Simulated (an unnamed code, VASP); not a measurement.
## Cross-check of B3P3H2 (armchair BP ribbon N=6 H edges) between VASP and the unnamed code

One calculation is typed for both programs; each brings its own data sets. How far apart do they land? The cell is taken from a series of runs on this material, whose earlier steps may have relaxed, scaled, displaced or heated it; both programs get it as it stands.

Method: plane waves, with VASP 6.6.1 beside it; PBE, in the unnamed code.

## (1) Set-up

The cell holds 16 atoms: 6 B, 6 P and 4 H. Cell: a = 17.444 Å, b = 7.000 Å, c = 5.590 Å, α = 90.0°, β = 90.0°, γ = 90.0°. Vacuum lies along a and b. The structure's axis is c.

## (2) the unnamed code: single point, PBE

The unnamed code runs on its default PAW (the set named soft_2) files.

A single point takes one fixed geometry, so differences don't come from the geometry; what else differs is listed under the comparison.

Contents of input.yaml:

```yaml
crystal:
  lattice:
    - [17.444, 0.0, 0.0]
    - [0.0, 7.0, 0.0]
    - [0.0, 0.0, 5.5899472288]
  atoms:
    - { symbol: B, position: [0.269502243, 0.5, 0.000484115] }
    - { symbol: B, position: [0.453643605, 0.5, 0.002398248] }
    - { symbol: B, position: [0.637597259, 0.5, 0.003203729] }
    - { symbol: P, position: [0.273717457, 0.5, 0.324901483] }
    - { symbol: P, position: [0.454075821, 0.5, 0.335080841] }
    - { symbol: P, position: [0.63845057, 0.5, 0.33702292] }
    - { symbol: H, position: [0.790737743, 0.5, 0.398491393] }
    - { symbol: H, position: [0.203967256, 0.5, 0.452359923] }
    - { symbol: B, position: [0.362418011, 0.5, 0.503203729] }
    - { symbol: B, position: [0.546371665, 0.5, 0.502398248] }
    - { symbol: B, position: [0.730513027, 0.5, 0.500484115] }
    - { symbol: P, position: [0.3615647, 0.5, 0.83702292] }
    - { symbol: P, position: [0.545939449, 0.5, 0.835080841] }
    - { symbol: P, position: [0.726297813, 0.5, 0.824901483] }
    - { symbol: H, position: [0.209277527, 0.5, 0.898491393] }
    - { symbol: H, position: [0.796048014, 0.5, 0.952359923] }
kpoints:
  mp_grid: { grid: [1, 1, 15] }
  band_path: { path: ["Γ", Z], npoints: 90 }
scf:
  occupations: { method: fermi_dirac, width: 0.05 }
hamiltonian:
  xc: pbe
output:
  dos: { e_range: [-5, 4] }
  write_potential: true
  write_density: true
  volumetric_format: npy
```

On the command line:

```console
> dft run input.yaml --threads 4 --pin off --max-ram 16384MiB --backend cpu --events-out ev --progress --plain --runs-dir out
```

Numbers of over 12 decimals in the logs are rounded to 6 here.

The program printed:

```text
Engine: dft, x86_64-unknown-linux-gnu
Pseudopotentials: kind: paw
Pseudopotential: B, paw, valence charge 3, recommended cutoff 420 eV (normal), B.paw
Pseudopotential: P, paw, valence charge 5, recommended cutoff 420 eV (normal), P.paw
Pseudopotential: H, paw, valence charge 1, recommended cutoff 420 eV (normal), H.paw
Functional definition: PBE
  parameter kappa = 0.804
  parameter beta = 0.066725
  exchange = pbe_x(kappa = kappa, mu = beta*pi^2/3)
  correlation = pbe_c(beta = beta)
Crystal: 16 atoms, lattice volume = 682.577 Å³
Basis set: ecut = 420 eV, 13383 PW (Γ)
Bands: 42, of which v1, the nominal top of the filled ones, is band 26 counted from 1 (25 counted from 0)
Symmetry: 4 space group operations
Space group: Pmc21 (ITA 26), of the structure as read, at distance tolerance 8.8e-5 Å
k-points: 8 of 15 (time reversal used)
Non-local potential: B, projectors of the file, l = 0: 2, l = 1: 2, l = 2: 1
Non-local potential: P, projectors of the file, l = 0: 2, l = 1: 2, l = 2: 2
Non-local potential: H, projectors of the file, l = 0: 2, l = 1: 1
PAW form: soft (Blöchl's): semilocal exchange-correlation on the pseudo side does not see the compensation charge
PAW one-centre angular grid: B, 110 points (default); XC on 64 Gauss nodes
PAW one-centre angular grid: P, 110 points (default); XC on 64 Gauss nodes
PAW one-centre angular grid: H, 110 points (default); XC on 64 Gauss nodes
Initial density: superposition of atomic densities (neutral atoms: chi_scale 0, normalization atom), corrected by the library's trained network
Initial wavefunctions: pseudopotential atomic-orbital guess
Functional: x = pbe(κ = 0.804, μ = 0.219515), c = pbe(β = 0.066725)
SCF iter   1: F=—  HF=-5532.711355 eV  |F-HF|=—  |Δ(HF+E_count)|=         —  Δρ=1.60e-3  dr2=4.37e-2  ethr=1.77e-3  ⟨swp⟩=8.4  Hψ=2095  notcnv=0  defer=34
preconditioner: auto → Resta (q_TF=auto, 1.776 Å⁻¹)  ε∞=2.1  [insulator: Δε(μ)=1.161 eV  Ē_g=9.836 eV  σ=0.050 eV  W_gap=1.00  n_scr=60 (ndim 8)  ℏωp=10.2 eV  f_vac=0.571  D(μ)=0.00/eV (n_scr^D=0)  ε∞_Penn≈2.1  vacuum switching on, ρ_ref=7.0e-3 e/Å³]
SCF iter   2: F=—  HF=-5532.721144 eV  |F-HF|=—  |Δ(HF+E_count)|=   9.79e-3  Δρ=7.87e-4  dr2=1.13e-2  ethr=8.41e-5  ⟨swp⟩=3.4  Hψ=638  notcnv=0  defer=59
SCF iter   3: F=—  HF=-5532.723900 eV  |F-HF|=—  |Δ(HF+E_count)|=   2.76e-3  Δρ=4.21e-4  dr2=4.37e-3  ethr=2.17e-5  ⟨swp⟩=2.1  Hψ=442  notcnv=0  defer=59
SCF iter   4: F=—  HF=-5532.725262 eV  |F-HF|=—  |Δ(HF+E_count)|=   1.36e-3  Δρ=1.23e-4  dr2=2.30e-4  ethr=8.40e-6  ⟨swp⟩=2.8  Hψ=428  notcnv=0  defer=59
SCF iter   5: F=—  HF=-5532.725391 eV  |F-HF|=—  |Δ(HF+E_count)|=   1.29e-4  Δρ=5.12e-5  dr2=2.35e-5  ethr=4.42e-7  ⟨swp⟩=3.1  Hψ=565  notcnv=0  defer=59
SCF iter   6: F=—  HF=-5532.725373 eV  |F-HF|=—  |Δ(HF+E_count)|=   1.78e-5  Δρ=1.68e-5  dr2=3.74e-6  ethr=4.53e-8  ⟨swp⟩=2.0  Hψ=496  notcnv=0  defer=59
SCF iter   7: F=—  HF=-5532.725378 eV  |F-HF|=—  |Δ(HF+E_count)|=   4.66e-6  Δρ=5.31e-6  dr2=2.16e-7  ethr=7.19e-9  ⟨swp⟩=2.0  Hψ=435  notcnv=0  defer=59
SCF iter   8: F=-5532.725379 eV  HF=-5532.725378 eV  |F-HF|=5.41e-8  |Δ(HF+E_count)|=   7.84e-7  Δρ=1.82e-6  dr2=2.64e-8  ethr=1.92e-10  ⟨swp⟩=17.4  Hψ=2194  notcnv=0
SCF 1 converged in 8 iterations: F = -5532.725379 eV  dr2 = 2.64e-8
  greatest PAW one-centre occupation: 0.775 electrons in one spin orbital (limit 2), on the P atom at site 12 (counted from 0), in its partial waves of l = 0
NSCF: frozen V_eff on 91 k-points
WARN: The output density's exchange-correlation potential varies sharply where the density is thin. Do not read a vacuum level from v_tot or v_xc, or from such a field of the output density. On a cell that repeats whose density bears no net charge and no dipole along the vacuum's axis use v_es (v_loc + v_h of the components); under efield.dipole_correction with no amplitude use v_es + v_field, which holds any externa [...]
SCF converged after 8 iterations
Free energy (F): -5532.725379 eV
Harris-Foulkes:  -5532.725378 eV  (|F-HF|=5.41e-8)
Internal energy: -5532.725377 eV  (E = F + TS)
E sigma→0 (E₀):  -5532.725378 eV
Entropy (-TS):   -0.000002 eV (-0.000 meV/atom)
Fermi energy:    -1.403515 eV
--- Per-component energies (eV) ---
  E_band       = -405.436796
  E_kinetic    = 763.238167
  E_local      = -5808.435431  (includes V_loc(G=0)·N_el)
  E_nonlocal   = 282.704305
  E_hartree    = 2526.683345
  E_xc         = -592.464096
  E_vxc        = -631.605366  (∫ρ·V_xc dr)
  E_paw        = -3890.798051  (= ΣΔE_a)
  E_vpaw       = -64.702524  (= ΣTr[D̂ρ^β])
  E_aug_tail   = -0.005034  (compensation charges beyond the density's cutoff)
  E_ewald      = 1186.351419
  E_smearing   = -0.000002  (= −TS)
  E_closure    = 0.000000  (closes the sum)
  Σ components = -5532.725379   (vs F -5532.725379, Δ=0.00e0)
--- Band table (eV; the first three rows and the last of 8) ---
  k-point 0: bands = [... 22 lower, -3.8175, -2.6445, -2.4760, -1.9863, -0.8212, -0.4357, -0.1754, 1.5003, ... 12 higher]
  k-point 1: bands = [... 22 lower, -3.8044, -2.7416, -2.4898, -2.1045, -0.7001, -0.3166, -0.1793, 1.4997, ... 12 higher]
  k-point 2: bands = [... 22 lower, -3.7655, -2.9877, -2.5269, -2.3702, -0.4260, -0.2127, 0.0172, 1.3700, ... 12 higher]
  k-point 7: bands = [... 22 lower, -4.1370, -3.9042, -3.2072, -3.0656, 0.0586, 0.2232, 1.3098, 1.3411, ... 12 higher]
```

Wall time 28 s (4 threads of Intel Xeon Platinum 8488C (Sapphire Rapids), shared host); peak memory 1.9 GiB.

## (3) VASP: single point, PBE

The same cell, functional, mesh and smearing now go to VASP, with its own data sets.

Lines of VASP's logs that name or quote its potential files are left out.

Contents of INCAR:

```
SYSTEM = B3P3H2
PREC = Accurate
ENCUT = 420
EDIFF = 1E-06
NELM = 120
ISMEAR = -1
SIGMA = 0.05
LREAL = .FALSE.
ALGO = Normal
GGA = PE
NBANDS = 42
LORBIT = 11
LWAVE = .FALSE.
LCHARG = .FALSE.
ISIF = 2
LASPH = .TRUE.
GGA_COMPAT = .FALSE.
EFERMI = MIDGAP
KPAR = 4
```

Contents of POSCAR:

```
B3P3H2
1.0
   17.4440000000      0.0000000000      0.0000000000
    0.0000000000      7.0000000000      0.0000000000
    0.0000000000      0.0000000000      5.5899472288
B P H
6 6 4
Direct
    0.2695022430      0.5000000000      0.0004841150
    0.4536436050      0.5000000000      0.0023982480
    0.6375972590      0.5000000000      0.0032037290
    0.3624180110      0.5000000000      0.5032037290
    0.5463716650      0.5000000000      0.5023982480
    0.7305130270      0.5000000000      0.5004841150
    0.2737174570      0.5000000000      0.3249014830
    0.4540758210      0.5000000000      0.3350808410
    0.6384505700      0.5000000000      0.3370229200
    0.3615647000      0.5000000000      0.8370229200
    0.5459394490      0.5000000000      0.8350808410
    0.7262978130      0.5000000000      0.8249014830
    0.7907377430      0.5000000000      0.3984913930
    0.2039672560      0.5000000000      0.4523599230
    0.2092775270      0.5000000000      0.8984913930
    0.7960480140      0.5000000000      0.9523599230
```

Contents of KPOINTS:

```
Automatic mesh
0
Gamma
1 1 15
0 0 0
```

PAW data sets: B, P and H (PBE family, release 64).

On the command line:

```console
> mpirun -np 4 vasp_std
```

The program printed:

```text
[banner, memory and clock lines left out]
running    4 mpi-ranks, on    1 nodes
 distrk:  each k-point on    1 cores,    4 groups
 distr:  one band on    1 cores,    1 groups

 POSCAR found type information on POSCAR B P H
 POSCAR found :  3 types and      16 ions
 LDA part: xc-table for (Slater+PW92), standard interpolation
 POSCAR, INCAR and KPOINTS ok, starting setup
 FFT: planning ... GRIDC
 FFT: planning ... GRID_SOFT
 FFT: planning ... GRID
 WAVECAR not read
 entering main loop
       N       E                     dE             d eps       ncg     rms          rms(c)
DAV:   1     0.285066481486E+03    0.28507E+03   -0.15503E+04   672   0.763E+02
DAV:   2    -0.492671946754E+02   -0.33433E+03   -0.32017E+03   982   0.168E+02
DAV:   3    -0.912965429047E+02   -0.42029E+02   -0.41720E+02   808   0.653E+01
DAV:   4    -0.924689788367E+02   -0.11724E+01   -0.11684E+01   968   0.127E+01
DAV:   5    -0.924951632380E+02   -0.26184E-01   -0.26169E-01   976   0.177E+00    0.185E+01
DAV:   6    -0.871077526884E+02    0.53874E+01   -0.11908E+01   780   0.103E+01    0.107E+01
DAV:   7    -0.858653404962E+02    0.12424E+01   -0.27736E+00   904   0.545E+00    0.314E+00
DAV:   8    -0.857062265307E+02    0.15911E+00   -0.33210E-01   944   0.180E+00    0.883E-01
DAV:   9    -0.856907203236E+02    0.15506E-01   -0.28871E-02   936   0.535E-01    0.319E-01
DAV:  10    -0.856909590494E+02   -0.23873E-03   -0.31472E-03   840   0.216E-01    0.144E-01
DAV:  11    -0.856914102465E+02   -0.45120E-03   -0.24157E-03   744   0.165E-01    0.845E-02
DAV:  12    -0.856935355927E+02   -0.21253E-02   -0.23569E-03   714   0.142E-01    0.362E-02
DAV:  13    -0.856944281046E+02   -0.89251E-03   -0.31961E-04   770   0.660E-02    0.243E-02
DAV:  14    -0.856959707322E+02   -0.15426E-02   -0.83215E-05   822   0.357E-02    0.179E-02
DAV:  15    -0.856966198110E+02   -0.64908E-03   -0.24523E-05   832   0.180E-02    0.977E-03
DAV:  16    -0.856971258796E+02   -0.50607E-03   -0.39810E-05   812   0.208E-02    0.587E-03
DAV:  17    -0.856972137190E+02   -0.87839E-04   -0.56209E-06   824   0.796E-03    0.496E-03
DAV:  18    -0.856972603156E+02   -0.46597E-04   -0.55907E-06   794   0.768E-03    0.113E-03
DAV:  19    -0.856972641792E+02   -0.38636E-05   -0.31476E-07   696   0.208E-03    0.101E-03
DAV:  20    -0.856972673022E+02   -0.31230E-05   -0.20823E-07   552   0.143E-03    0.379E-04
DAV:  21    -0.856972697824E+02   -0.24802E-05   -0.21512E-07   546   0.116E-03    0.434E-04
DAV:  22    -0.856972702586E+02   -0.47616E-06   -0.32743E-08   648   0.520E-04
   1 F= -.85697270E+02 E0= -.85697269E+02  d E =-.164456E-05
```

Hardware: 4 MPI ranks of AMD EPYC 9R45 (Zen 5), shared host.

OUTCAR, selected parts (step 3):

```text
ion  position               nearest neighbor table
   1  0.270  0.500  0.000-  15 1.20   7 1.81  10 1.85
   2  0.454  0.500  0.002-  10 1.85   8 1.86  11 1.86
   3  0.638  0.500  0.003-  12 1.84  11 1.85   9 1.87
   4  0.362  0.500  0.503-   7 1.84   8 1.85  10 1.87
   5  0.546  0.500  0.502-   9 1.85  11 1.86   8 1.86
   6  0.731  0.500  0.500-  13 1.20  12 1.81   9 1.85
   7  0.274  0.500  0.325-  14 1.41   1 1.81   4 1.84
   8  0.454  0.500  0.335-   4 1.85   2 1.86   5 1.86
   9  0.638  0.500  0.337-   6 1.85   5 1.85   3 1.87
  10  0.362  0.500  0.837-   1 1.85   2 1.85   4 1.87
  11  0.546  0.500  0.835-   3 1.85   5 1.86   2 1.86
  12  0.726  0.500  0.825-  16 1.41   6 1.81   3 1.84
  13  0.791  0.500  0.398-   6 1.20
  14  0.204  0.500  0.452-   7 1.41
  15  0.209  0.500  0.898-   1 1.20
  16  0.796  0.500  0.952-  12 1.41

  LATTYP: Found a simple orthorhombic cell.
 ALAT       =     5.5899472288
 B/A-ratio  =     1.2522479575
 C/A-ratio  =     3.1206019102

 Subroutine GETGRP returns: Found  4 space group operations
 (whereof  2 operations were pure point group operations)

The static configuration has the point symmetry C_1h.
 The point group associated with its full space group is C_2v.

 Found      8 irreducible k-points:

   k-points           NKPTS =      8   k-points in BZ     NKDIM =      8   number of bands    NBANDS=     42

   dimension x,y,z NGX =   120 NGY =   48 NGZ =   40
   dimension x,y,z NGXF=   240 NGYF=   96 NGZF=   80

   ENCUT  =  420.0 eV  30.87 Ry    5.56 a.u.  29.15 11.70  9.34*2*pi/ulx,y,z

   NELECT =      52.0000    total number of electrons

 k-points in reciprocal lattice and weights: Automatic mesh
   0.00000000  0.00000000  0.00000000       0.067
   0.00000000  0.00000000  0.06666667       0.133
   0.00000000  0.00000000  0.13333333       0.133
   0.00000000  0.00000000  0.20000000       0.133
   0.00000000  0.00000000  0.26666667       0.133
   0.00000000  0.00000000  0.33333333       0.133
   0.00000000  0.00000000  0.40000000       0.133
   0.00000000  0.00000000  0.46666667       0.133

 average (electrostatic) potential at core
       1 -34.3878       2 -34.6935       3 -34.7551       4 -34.7551       5 -34.6935
       6 -34.3878       7 -90.6676       8 -90.6025       9 -90.5104      10 -90.5104
      11 -90.6025      12 -90.6676      13 -38.5892      14 -40.2299      15 -38.5892
      16 -40.2299

 E-fermi :  -1.7991

 k-point     1 :       0.0000    0.0000    0.0000
  band No.  band energies     occupation
    ...
     22      -4.3209      2.00000
     23      -4.2142      2.00000
     24      -3.0424      2.00000
     25      -2.8742      2.00000
     26      -2.3867      1.99998
     27      -1.2120      0.00002
     28      -0.8287      0.00000
     29      -0.5683      0.00000
     30       1.1153      0.00000
     31       1.1538      0.00000
    ...

 k-point     2 :       0.0000    0.0000    0.0667
  band No.  band energies     occupation
    ...
     22      -4.3675      2.00000
     23      -4.2011      2.00000
     24      -3.1393      2.00000
     25      -2.8880      2.00000
     26      -2.5041      2.00000
     27      -1.0917      0.00000
     28      -0.7097      0.00000
     29      -0.5722      0.00000
     30       1.1069      0.00000
     31       1.1236      0.00000
    ...

 k-point     3 :       0.0000    0.0000    0.1333
  band No.  band energies     occupation
    ...
     22      -4.5092      2.00000
     23      -4.1622      2.00000
     24      -3.3851      2.00000
     25      -2.9251      2.00000
     26      -2.7688      2.00000
     27      -0.8184      0.00000
     28      -0.6055      0.00000
     29      -0.3761      0.00000
     30       0.9772      0.00000
     31       1.1406      0.00000
    ...

  Total       -0.4104936      1.0375874     -0.4228514      0.0000000      0.0000000      0.0000000
  in kB       -0.9635299      2.4354736     -0.9925366      0.0000000      0.0000000      0.0000000
  external PRESSURE =       0.1598024 kB  Pullay stress =       0.0000000 kB

  energy-cutoff  :      420.00
  volume of cell :      682.58
      direct lattice vectors                 reciprocal lattice vectors
    17.444000000  0.000000000  0.000000000     0.057326301  0.000000000  0.000000000
     0.000000000  7.000000000  0.000000000     0.000000000  0.142857143  0.000000000
     0.000000000  0.000000000  5.589947229     0.000000000  0.000000000  0.178892565

 POSITION                                       TOTAL-FORCE (eV/Angst)
 -----------------------------------------------------------------------------------
      4.70120      3.50000      0.00271         0.026247      0.000000      0.006086
      7.91336      3.50000      0.01341        -0.004992      0.000000     -0.001161
     11.12225      3.50000      0.01791        -0.001808      0.000000     -0.001233
      6.32202      3.50000      2.81288         0.001808      0.000000     -0.001233
      9.53091      3.50000      2.80838         0.004992      0.000000     -0.001161
     12.74307      3.50000      2.79768        -0.026247      0.000000      0.006086
      4.77473      3.50000      1.81618        -0.015285      0.000000      0.012286
      7.92090      3.50000      1.87308         0.001775      0.000000      0.002408
     11.13713      3.50000      1.88394         0.000163      0.000000     -0.001534
      6.30713      3.50000      4.67891        -0.000163      0.000000     -0.001534
      9.52337      3.50000      4.66806        -0.001775      0.000000      0.002408
     12.66954      3.50000      4.61116         0.015285      0.000000      0.012286
     13.79363      3.50000      2.22755         0.014836      0.000000     -0.004401
      3.55800      3.50000      2.52867         0.024895      0.000000     -0.012450
      3.65064      3.50000      5.02252        -0.014836      0.000000     -0.004401
     13.88626      3.50000      5.32364        -0.024895      0.000000     -0.012450
 -----------------------------------------------------------------------------------
    total drift:                                0.000000      0.000000      0.000325

  FREE ENERGIE OF THE ION-ELECTRON SYSTEM (eV)
  ---------------------------------------------------
  free  energy   TOTEN  =       -85.6972702586 eV

  energy  without entropy=      -85.6972686140  energy(sigma->0) =      -85.69726944

 total charge
# of ion       s       p       d       tot
------------------------------------------
    1        0.716   1.253   0.000   1.968
    2        0.697   1.241   0.000   1.938
    3        0.698   1.244   0.000   1.943
    4        0.698   1.244   0.000   1.943
    5        0.697   1.241   0.000   1.938
    6        0.716   1.253   0.000   1.968
    7        0.987   1.640   0.000   2.628
    8        0.990   1.621   0.000   2.611
    9        0.989   1.628   0.000   2.617
   10        0.989   1.628   0.000   2.617
   11        0.990   1.621   0.000   2.611
   12        0.987   1.640   0.000   2.628
   13        0.606   0.021   0.000   0.627
   14        0.566   0.024   0.000   0.589
   15        0.606   0.021   0.000   0.627
   16        0.566   0.024   0.000   0.589
--------------------------------------------------
tot         12.498  17.345   0.000  29.843

[... 3 further parts left out ...]
```

## (4) Differences

Both answers:

```tsv
quantity	unnamed code	VASP	difference
gap on the k mesh (eV)	1.165	1.175	-0.010
```

A gap on the mesh is an upper bound, since the band edges may lie between its points.

## (5) Summary of results

```json
{"difference in gap on the k mesh (single point, PBE)": "-0.0096 eV"}
```

What this shows: The difference in gap on the k mesh is -0.0096 eV (single point, PBE), within the 0.08 eV picked in this series as the mark of a large difference. 5 further pairs of this series are not shown here. Such differences can come from data sets, numerical settings and the points named under the comparisons, not from the functional's error against experiment.

[Lines on the potential files, build, host, timing and source positions are cut from VASP's logs without a mark.]

[Logs are printed without paths, hosts, clocks, repeated set-up lines and the standing remarks that a program may print on its own settings, such as how far it seeks lower states.]

[Hosts, paths, dates, database ids (printed as entryN), source tags and the programs' standing remarks are cut or masked in the printed files.]

[VASP runs that did not converge can be left out without a line of their own.]
